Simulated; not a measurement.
Yb5Ge10Pd10O with basis.ecutwfc, scf.max_iter changed

Level of theory: PBE, no spin polarisation, scalar-relativistic; plane waves to 420 eV (PAW set soft_2), k-mesh 3×3×3. These are the settings of the reference run.

Cell:

```
cell
1.0
    -6.4601    2.1534    5.0989
     2.1534    6.4601   -5.0989
    -2.1534   -6.4601   -5.0989
Yb Pd Ge O
5 10 10 1
Direct
  0.9981 0.9995 0.9990
  0.4039 0.8028 0.6013
  0.1991 0.3971 0.8023
  0.8012 0.6234 0.2251
  0.6048 0.2004 0.4046
  0.3016 0.3467 0.4486
  0.6910 0.1306 0.0565
  0.5028 0.7482 0.2543
  0.1001 0.9510 0.6486
  0.9118 0.5649 0.8428
  0.8972 0.0468 0.3500
  0.3013 0.8467 0.9484
  0.1256 0.4547 0.1669
  0.7057 0.6524 0.5529
  0.4776 0.2411 0.7325
  0.0061 0.6232 0.6173
  0.4092 0.4185 0.2251
  0.1938 0.0155 0.4127
  0.8014 0.2281 0.8299
  0.5967 0.8108 0.0204
  0.0033 0.3722 0.3802
  0.3953 0.1706 0.9741
  0.2075 0.7784 0.1784
  0.8015 0.9772 0.5791
  0.5998 0.5768 0.7726
  0.8020 0.4195 0.0220
```

The reference run of this cell is solved again as a single point with these keys changed:

| key | reference run | changed run |
| --- | --- | --- |
| basis.ecutwfc | 420 | 40 Ry/bohr |
| scf.max_iter | not typed | 75 |

**Question.** How far do the results move?

**Answer.** It is refused before the calculation starts. Message: Error: YAML parse error: error: line 34 column 12: unknown unit factor `Ry/bohr`
  --> <input>:34:12
   |
32 |     - { symbol: O, position: [0.8019688836, 0.4195282428, 0.0219869955] }
33 | basis:
34 |   ecutwfc: "40 Ry/bohr"
   |            ^ unknown unit factor `Ry/bohr`
35 |   xc_grid: 2
36 | kpoints:
   |
